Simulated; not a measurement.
An input:

```yaml
crystal:
  lattice:
    - [-1.3844049985, 1.3844049985, 1.3844049985]
    - [1.3844049985, -1.3844049985, 1.3844049985]
    - [1.3844049985, 1.3844049985, -1.3844049985]
  atoms:
    - { symbol: Co, position: [0.0, 0.0, 0.0] }
hamiltonian:
  xc: lda
  pseudopotentials:
    kind: paw
    paw:
      Co: "pseudopotentials/Co.paw"
basis:
  ecutwfc: 420
  fft_grid_basis: typed
kpoints:
  mp_grid: { grid: [18, 18, 18], shift: [0, 0, 0] }
magnetization:
  spin_polarized: false
scf:
  occupations: { method: fermi_dirac, width: 0.1 }
  lower_state_search: "off"
output:
  stress: true
```

and its output:

```
Warning: the record states the generating functional pbe (its physics header spells it `PBE`), which answers neither for hamiltonian.xc's functional nor for the lda family's — results may be inconsistent (PPs are generated against a specific XC)
Engine: dft, x86_64-unknown-linux-gnu
Pseudopotentials: kind: paw
Pseudopotential: Co, paw, valence charge 17, recommended cutoff 420 eV (normal) 
Functional definition: SPW92
  exchange = slater_x
  correlation = pw_c
Crystal: 1 atoms, lattice volume = 10.613 Å³
Basis set: ecut = 420 eV, 201 PW (Γ)
Bands: 13, of which v1, the nominal top of the filled ones, is band 9 counted from 1 (8 counted from 0)
Symmetry: 48 space group operations
Space group: Im-3m (ITA 229), of the structure as read, at distance tolerance 2.2e-5 Å
k-points: 195 of 5832
Non-local potential: Co, projectors of the file, l = 0: 3, l = 1: 2, l = 2: 3, l = 3: 1
PAW form: soft (Blöchl's): semilocal exchange-correlation on the pseudo side does not see the compensation charge
PAW frozen core: Co, regenerated for the run's functional, and the local potential with it (the file was generated under x = pbe(κ = 0.804, μ = 0.2195149727645171), c = pbe(β = 0.06672455060314922))
PAW one-centre angular grid: Co, 590 points (default); XC on 64 Gauss nodes
Initial density: superposition of atomic densities (neutral atoms: chi_scale 0, normalization atom), corrected by the library's trained network
Initial wavefunctions: pseudopotential atomic-orbital guess
Functional: x = slater, c = lda
SCF iter   1: F=—  HF=-5062.410019 eV  |F-HF|=—  |Δ(HF+E_count)|=         —  Δρ=2.04e-2  dr2=1.81e-2  ethr=1.77e-3  ⟨swp⟩=5.1  Hψ=12759  notcnv=0
SCF iter   2: F=—  HF=-5062.406584 eV  |F-HF|=—  |Δ(HF+E_count)|=   3.44e-3  Δρ=3.38e-3  dr2=3.18e-4  ethr=1.07e-4  ⟨swp⟩=2.0  Hψ=4617  notcnv=0
SCF iter   3: F=—  HF=-5062.406759 eV  |F-HF|=—  |Δ(HF+E_count)|=   1.75e-4  Δρ=9.25e-4  dr2=2.38e-5  ethr=1.87e-6  ⟨swp⟩=2.2  Hψ=4115  notcnv=0
SCF iter   4: F=—  HF=-5062.406801 eV  |F-HF|=—  |Δ(HF+E_count)|=   4.15e-5  Δρ=1.46e-4  dr2=1.11e-6  ethr=1.40e-7  ⟨swp⟩=2.0  Hψ=4245  notcnv=0
iter 5 did not close the SCF: its close was put off for the readings that it lacked (scf_convergence_deferred on its scf_iter line)
SCF iter   5: F=-5062.406801 eV  HF=-5062.406801 eV  |F-HF|=6.08e-10  |Δ(HF+E_count)|=   1.98e-7  Δρ=9.51e-6  dr2=4.06e-9  ethr=6.53e-9  ⟨swp⟩=2.6  Hψ=4082  notcnv=0
SCF iter   6: F=-5062.406801 eV  HF=-5062.406801 eV  |F-HF|=9.09e-12  |Δ(HF+E_count)|=   1.73e-9  Δρ=3.56e-7  dr2=3.28e-12  ethr=2.39e-11  ⟨swp⟩=1.4  Hψ=7767  notcnv=0
SCF 1 converged in 6 iterations: F = -5062.406801 eV  dr2 = 3.28e-12
SCF converged after 6 iterations
Free energy (F): -5062.406801 eV
Harris-Foulkes:  -5062.406801 eV  (|F-HF|=9.09e-12)
Internal energy: -5062.292846 eV  (E = F + TS)
E sigma→0 (E₀):  -5062.349823 eV
Entropy (-TS):   -0.113955 eV (-113.955 meV/atom)
Fermi energy:    18.620314 eV
--- Per-component energies (eV) ---
  E_band       = -238.199710
  E_kinetic    = 454.712040
  E_local      = -2805.485868  (includes V_loc(G=0)·N_el)
  E_nonlocal   = 459.366759
  E_hartree    = 1173.343475
  E_xc         = -157.699786
  E_vxc        = -204.724062  (∫ρ·V_xc dr)
  E_paw        = -1452.079523  (= ΣΔE_a)
  E_vpaw       = -488.755503  (= ΣTr[D̂ρ^β])
  E_aug_tail   = 0.000049  (compensation charges beyond the density's cutoff)
  E_ewald      = -2734.868242
  E_core_change = 0.418251  (= ΣΔE_core)
  E_smearing   = -0.113955  (= −TS)
  E_closure    = -0.000000  (closes the sum)
  Σ components = -5062.406801   (vs F -5062.406801, Δ=0.00e0)
--- Stress (GPa, compression-positive) ---
      -18.797833      -0.000000      -0.000000
       -0.000000     -18.797833       0.000000
       -0.000000      -0.000000     -18.797833
  P = ⅓ Tr σ = -18.7978 GPa (-187.978 kbar)
```

Time and hardware: the run behind this needed 0.83 s (wall time) on 2 threads of Intel Xeon Platinum 8488C (Sapphire Rapids). The host was shared, so the time is rough. The program was a development build.
